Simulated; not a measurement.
All numbers below come from an electronic-structure code, DFT PBE, scalar-relativistic, plane waves, PAW. All cells share a 420 eV cutoff and Γ-centred k meshes spaced at most about 0.3 Å⁻¹ (about 0.25 or finer for metals, 2π included). No spin polarisation.

Each guess is relaxed in cell and atoms at zero pressure, on a coarse mesh first where it starts far from rest and then on a converged one. The steps can't lower the symmetry of the start, but it can rise. Energies are static (0 K, no zero-point motion).

Two unrelaxed guesses for BiO4:

A.

Space group P6mm (No. 183). a = 4.407 Å, b = 4.407 Å, c = 4.370 Å, α = 90.00°, β = 90.00°, γ = 120.00°
```csv
atom,site,symmetry,x,y,z
Bi,1a,6mm,0.0000,0.0000,0.9585
O,3c,2mm,0.5000,0.0000,0.7619
O,1a,6mm,0.0000,0.0000,0.3673
```

B.

Space group I4/mmm (No. 139). a = 3.815 Å, b = 3.815 Å, c = 9.367 Å, α = 90.00°, β = 90.00°, γ = 90.00°
```
atom  site  symmetry       x       y       z
  Bi    2a     4/mmm  0.0000  0.0000  0.0000
   O    4d      -4m2  0.5000  0.0000  0.2500
   O    4e       4mm  0.0000  0.0000  0.3847
```

Question: Which guess leads to the lower structure, and by how much?

Answer: B ends lower, by 0.31 eV/atom. A: P6mm at 14.7 Å³/atom → P6/mmm at 14.7 Å³/atom; B: I4/mmm at 13.6 Å³/atom → I4/mmm at 11.7 Å³/atom. Counting O atoms around Bi (those within 1.25 times the shortest such distance or 1.15 times the sum of covalent radii, 1.27 where that leaves under three; a plus sign parts nearer from farther groups; the shortest distance is added where it exceeds 1.18 times the sum of covalent radii), the end of A has Bi 8 and the end of B has Bi 10+8 from 2.5 Å. The end of B holds O–O pairs (shortest 1.21 Å, as in O₂); in the end of A the shortest O–O distance is 2.26 Å. End of A. Conventional cell: a = 4.515 Å, c = 4.158 Å. Bi has 2 O at 2.08 Å and 6 O at 2.26 Å; O on a site of symmetry mmm has 4 O at 2.26 Å and 2 Bi at 2.26 Å; around O on a site of symmetry 6/mmm lie 2 Bi at 2.08 Å. End of B. Conventional cell: a = 4.324 Å, c = 6.266 Å. Bi has 10 O at 2.53–2.67 Å and 8 O at 3.12 Å; around O on a site of symmetry -4m2 lie 4 O at 2.37 Å and 4 Bi at 2.67 Å; around O on a site of symmetry 4mm lie 1 O at 1.21 Å, 4 O at 2.37 Å and 1 Bi at 2.53 Å.

Ends held by symmetry can be saddle points. Neither end is the lowest form computed: that has space group I4/mmm (No. 139) and lies 0.44 eV/atom below the better end. Even the lowest of the cells shown lies +0.13 eV/atom against the elements. These runs have no spin–orbit coupling, which can matter for Bi. In I4/mmm, P6/mmm an odd number of electrons in the primitive cell allows no gap without spin; a larger cell or a magnetic state could open one. A magnetic state wasn't ruled out in cells without spin, among them I4/mmm, P6/mmm. Some structure types and database cells were kept out of the candidates from the start, so a known form may be missing.
